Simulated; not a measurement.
Theory: DFT PBE, scalar-relativistic, plane waves, PAW. All cells share a 420 eV cutoff and Γ-centred k meshes spaced about 0.3 Å⁻¹ or finer (0.25 for metals, 2π included). No spin polarisation.

These are static total energies at zero pressure.

Two relaxed structures of Lu₂ZrO₄:

A.

```
CELL_PARAMETERS angstrom
3.19339 0.00000 0.00000
0.00000 4.10067 0.00000
0.00000 0.00000 7.63975
ATOMIC_POSITIONS crystal
Lu 0.00000 0.00000 0.82519
Lu 0.50000 0.50000 0.12855
Zr 0.00000 0.00000 0.40342
O 0.00000 0.00000 0.12637
O 0.00000 0.50000 0.91244
O 0.50000 0.00000 0.62352
O 0.00000 0.50000 0.35051
```

B.

```
CELL_PARAMETERS angstrom
-2.26019 2.26019 4.59426
2.26019 -2.26019 4.59426
2.26019 2.26019 -4.59426
ATOMIC_POSITIONS crystal
Lu 0.25000 0.75000 0.50000
Lu 0.75000 0.25000 0.50000
Zr 0.00000 0.00000 0.00000
O 0.75456 0.75456 0.00000
O 0.24544 0.24544 0.00000
O 0.00000 0.50000 0.50000
O 0.50000 0.00000 0.50000
```

Question: Which form is favoured at zero pressure, and by what margin per atom?

Answer: A is lower, by 12 meV/atom. A has space group Pmm2 (No. 25), 14.3 Å³/atom and no gap on its mesh; B has space group I4/mmm (No. 139), 13.4 Å³/atom and no gap. Counting O atoms around Lu and Zr (those within 1.25 times the shortest such distance or 1.15 times the sum of covalent radii; a plus sign parts nearer from farther groups; a slash parts the counts of unlike sites), A has Lu 5/4+4, Zr 3+2 and B has Lu 6, Zr 6. The lower one is the more open, so pressure narrows the difference. In A, Lu on its first site has 5 O at 2.16–2.30 Å, 2 Lu at 3.19 Å and 1 Zr at 3.22 Å; Zr is surrounded by 3 O at 2.09–2.12 Å, 2 O at 2.32 Å, 2 Zr at 3.19 Å and 5 Lu at 3.22–3.34 Å; O on its first site is surrounded by 1 Zr at 2.12 Å, 1 Lu at 2.30 Å, 4 Lu at 2.60 Å and 4 O at 2.62–2.67 Å; 4 more sites not described. In B, around Lu lie 6 O at 2.26–2.30 Å, 4 Lu at 3.20 Å and 4 Zr at 3.22 Å; Zr has 6 O at 2.26 Å and 8 Lu at 3.22 Å; O on a site of symmetry 4mm is surrounded by 1 Zr at 2.26 Å and 4 Lu at 2.26 Å; 1 more site not described. Both come from trial cells of a structure search, whose lowest cell (P-3m1, 14.6 Å³/atom) lies 114 meV/atom below the lower of the two.

The k mesh leaves some 4 meV/atom of noise in the energy of each metallic cell. Trial moments fell under 0.15 μB along the way in Pmm2 and I4/mmm; another start might hold them. Cells relaxed within their symmetry can be saddle points. Some types were kept out of the candidates beforehand, so the set may lack a known form.

Wall time of the runs with 7 atoms in the input, where recorded: PBE single point (2 runs), 40 to 63 s each; PBE cell relaxation (3 runs), 2 to 6.9 min each. They ran on one thread of Arm Neoverse V2. Launch command: `dft run input.yaml --threads 1 --pin off --max-ram 2560MiB --backend cpu --events-out ev --progress --plain --runs-dir out`. This isn't a like-for-like benchmark. The hosts were shared, and the program was a development build.
